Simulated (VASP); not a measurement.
A run of VASP 6.6.1:

INCAR

```
  PREC = Accurate
  ENCUT = 520
  EDIFF = 1E-7
  ISMEAR = 1
  SIGMA = 0.0731
  LREAL = F
  LASPH = T
  NELM = 100
  ALGO = Normal
  ISIF = 2
  LWAVE = F
  LCHARG = F
  GGA = PE
  NBANDS = 10
```

Contents of KPOINTS:

```
regular mesh
0
Gamma
  5 5 5
```

File POSCAR:

```
MgSb
1.0
    0.0000000000      3.0080060000      3.0080060000
    3.0080060000      0.0000000000      3.0080060000
    3.0080060000      3.0080060000      0.0000000000
Mg Sb
1 1
Direct
    0.0000000000      0.0000000000      0.0000000000
    0.5000000000      0.5000000000      0.5000000000
```

Potentials or basis: VASP PAW PBE potentials, release 64 (Mg, Sb).

Launch:

```console
$ cat potpaw_PBE.64/Mg/POTCAR potpaw_PBE.64/Sb/POTCAR > POTCAR
$ mpirun -np 1 vasp_std > vasp.out
```

Hardware: 1 thread of AMD EPYC 9R45 96-Core Processor (Zen 5), with other jobs on the host.

Problem. How long does it take, and how much memory?

Solution. Wall time 4.5 s on 1 thread of AMD EPYC 9R45 96-Core Processor (Zen 5) (shared host), peak memory 0.14 GiB. Counts: scf iterations 12, k points 10.
